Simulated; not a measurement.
**LaAlO3: how the settings move a single-point run**

Question: which choices in the input matter for LaAlO3?

Computed with an electronic-structure code (reference: DFT, PBEsol, PAW with the program's default frozen-core files, scalar-relativistic, unless a step's input says otherwise).

## Step 1: The system as given

The structure is cubic, space group Pm-3m (No. 221). Conventional cell: a = 3.719 Å, b = 3.719 Å, c = 3.719 Å, α = 90.00°, β = 90.00°, γ = 90.00°. La (site symmetry m-3m) has 12 O at 2.63 Å as nearest neighbours. Al (site symmetry m-3m) is surrounded by 6 O at 1.86 Å. O (site symmetry 4/mmm) is surrounded by 2 Al at 1.86 Å and 4 La at 2.63 Å.

As a file:

```
CELL_PARAMETERS angstrom
3.71882 0.00000 0.00000
0.00000 3.71882 0.00000
0.00000 0.00000 3.71882
ATOMIC_POSITIONS crystal
La 0.50000 0.50000 0.50000
Al 0.00000 0.00000 0.00000
O 0.00000 0.50000 0.00000
O 0.00000 0.00000 0.50000
O 0.50000 0.00000 0.00000
```

## Step 2: Baseline

The input, input.yaml:

```yaml
crystal:
  lattice:
    - [3.7188186347, 0.0, 0.0]
    - [0.0, 3.7188186347, 0.0]
    - [0.0, 0.0, 3.7188186347]
  atoms:
    - { symbol: La, position: [0.5, 0.5, 0.5] }
    - { symbol: Al, position: [0.0, 0.0, 0.0] }
    - { symbol: O, position: [0.0, 0.5, 0.0] }
    - { symbol: O, position: [0.0, 0.0, 0.5] }
    - { symbol: O, position: [0.5, 0.0, 0.0] }
kpoints:
  mp_grid: { grid: [6, 6, 6] }
scf:
  occupations: { method: fermi_dirac, width: 0.01 }
hamiltonian:
  xc: pbesol
  pseudopotentials: { kind: paw }
output:
  forces: true
  stress: true
  eigenvalues: true
  efg: { contact_densities: true }
```

Launch:

```sh
> dft run input.yaml --threads 2 --pin off --max-ram 6144MiB --backend cpu --events-out ev --progress --plain --runs-dir out
```

## Step 3: Variant: ecutrho_ratio 6

input.yaml, as its differences from that of step 2:

```diff
@@ -23 +23,3 @@
   efg: { contact_densities: true }
+basis:
+  ecutrho_ratio: 6
```

What does the calculation give? Wanted: for each run, ending; energy change; pressure; gap; force.

As calculated:

| run | ending | energy change | pressure (GPa) | gap (eV) | force (eV/Å) | cycles | time |
| --- | --- | --- | --- | --- | --- | --- | --- |
| reference | converged | 0 | 9.6 | 3.52 | 0.00 | 6 | 2.3 s |
| 1: ecutrho_ratio 6 | converged | 0.0 meV/atom | 9.6 | 3.52 | 0.00 | 6 | 2.3 s |

Residual by cycle in the longest SCF loop of each run; runs are numbered as in the table. The quantity is the density residual dr2, in eV.

| cycle | reference | run 1 |
| --- | --- | --- |
| 1 | 0.117 | 0.117 |
| 2 | 0.00149 | 0.0015 |
| 3 | 4.1e-4 | 4.2e-4 |
| 4 | 1.3e-5 | 1.3e-5 |
| 5 | 3.4e-7 | 1.9e-7 |
| 6 | 1.2e-8 | 6.5e-9 |

Changing the numerical grids leaves the energy as it was (0.0 meV/atom). The gap of the reference lacks spin-orbit coupling, though the cell holds La.

The gaps are Kohn-Sham values of a semilocal functional, not quasiparticle or optical gaps.

Cost: two timed runs behind this (inputs of 5 atoms) needed 2.3 s of wall time each, on 2 threads of Arm Neoverse V2. The hosts were shared, and the program was a development build.
